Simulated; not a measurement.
CsCl (zincblende), relaxed with r2SCAN. Space group F-43m (No. 216), cubic; a = 7.811 Å in the conventional setting, 59.58 Å³ an atom. Cs is surrounded by 4 Cl at 3.38 Å; Cl is surrounded by 4 Cs at 3.38 Å.

The axes x, y and z are those of this cell:
```xyz
2
Lattice="0.0000 3.9056 3.9056 3.9056 0.0000 3.9056 3.9056 3.9056 0.0000" Properties=species:S:1:pos:R:3 pbc="T T T"
Cs    0.0000    0.0000    0.0000
Cl    1.9528    1.9528    1.9528
```

Unstrained: The PBE gap is indirect, 4.331 eV (W to Γ), below the direct gap of 4.558 eV at Γ. The r2SCAN gap is indirect, 4.934 eV (W to Γ), below the direct gap of 5.160 eV at Γ. With HSE06 the valence top lies at W and the conduction bottom at Γ, 5.514 eV higher; the smallest vertical gap, at Γ, is 5.752 eV. Meshes: PBE 6×6×6, r2SCAN 6×6×6, HSE06 4×4×4. Strains are changes of length per length. After each strain the atoms were relaxed again with r2SCAN in this cell and within any symmetry left, so distortions that break it or need a larger cell weren't tested; points keep the names that they have in the unstrained zone. Simulation only: spin-unpolarised, and no claim that this is the phase found in nature.

Question: Estimate what uniaxial +3.97 % along x, other directions held does to the gap.

Answer: HSE06: the gap goes from 5.514 to 5.446 eV (-0.068 eV); the edges move from W → Γ to X → Γ.

Question: Apply uniaxial +2.15 % along z, other directions held. How far does the gap move, against the unstrained cell?

Answer: HSE06: the gap goes from 5.514 to 5.477 eV (-0.037 eV); the edges move from W → Γ to X → Γ.

Question: For epitaxial -3.57 % in the xy plane, how far does the free direction move, and what happens to the gap?

Answer: The normal strain at zero normal stress is +5.69 %, 1.59 of the in-plane strain with the sign turned. HSE06: the gap goes from 5.514 to 5.518 eV (+0.005 eV); the edges move from W → Γ to X → Γ.

The runs are scalar-relativistic, without spin-orbit coupling.

The meshes of the hybrids are coarse, so their gaps aren't converged to the digits shown.

For some runs the program warns that the potential is rough where the density is thin, which bears on the empty states there.

Wall time of the runs with 2 atoms in the input: PBE single point, 1.1 s; r2SCAN single point, 2.8 s; HSE06 single point (4 runs), 26 to 87 s each. They ran on 4 threads of Arm Neoverse V1 (where recorded). Launch command of the longest: `dft run input.yaml --threads 4 --pin off --max-ram 3686MiB --backend cpu --events-out ev --progress --plain --runs-dir out`. The times give a sense of scale, and aren't a controlled comparison. Some hosts were shared, so the times are rough. The program was a development build.
